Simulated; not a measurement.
**How far is this ZnCd₂SeS₂ from the hull?**

Level of theory: DFT PBE, scalar-relativistic, plane waves, PAW. All cells share a 420 eV cutoff and Γ-centred k meshes spaced about 0.3 Å⁻¹ or finer (0.25 for metals, 2π included). No spin polarisation.

Formation energies are uncorrected and refer to the elements' standard structures at the same level.

All energies are static (0 K, no zero-point motion). The reference forms of S and Se are held partly by dispersion forces, which this level lacks.

The competitors are the elements and 18 reference phases of this chemical system (from databases or known types, among them Cd2SeS, CdS, CdS2, CdSe, CdSe2, Zn2SeS, Zn3CdS4, Zn3CdSe4), relaxed at the same level; other known phases may be missing.

The candidate was reached from: a cell proposed by chemical analogy.

```cif
data_structure
_symmetry_space_group_name_H-M 'Imm2'
_symmetry_Int_Tables_number 44
_cell_length_a 4.1377
_cell_length_b 12.3590
_cell_length_c 5.8882
_cell_angle_alpha 90.000
_cell_angle_beta 90.000
_cell_angle_gamma 90.000
_cell_volume 301.11
loop_
_atom_site_label
_atom_site_type_symbol
_atom_site_symmetry_multiplicity
_atom_site_Wyckoff_symbol
_atom_site_fract_x
_atom_site_fract_y
_atom_site_fract_z
_atom_site_occupancy
Zn1 Zn 2 a 0.00000 0.00000 0.98431 1
Cd1 Cd 4 d 0.00000 0.33177 0.00751 1
Se1 Se 2 b 0.50000 0.00000 0.22248 1
S1 S 4 d 0.50000 0.34068 0.26409 1
```

Question: Where does it stand against these competitors?

Answer: Not stable. Its formation energy is -0.687 eV/atom. The lowest competing mixture at this composition is this:

```csv
phase,space group,source,share of atoms,ΔE_f (eV/atom)
CdS,P6_3mc (No. 186),COD,0.3333,-0.660
CdSe,F-43m (No. 216),Materials Project,0.3333,-0.633
ZnS,F-43m (No. 216),COD,0.3333,-0.822
```

The mixture lies at -0.705 eV/atom, and the candidate lies 18 meV/atom above it. That margin is within the range where metastable phases are often made. Phonons aren't part of this comparison.
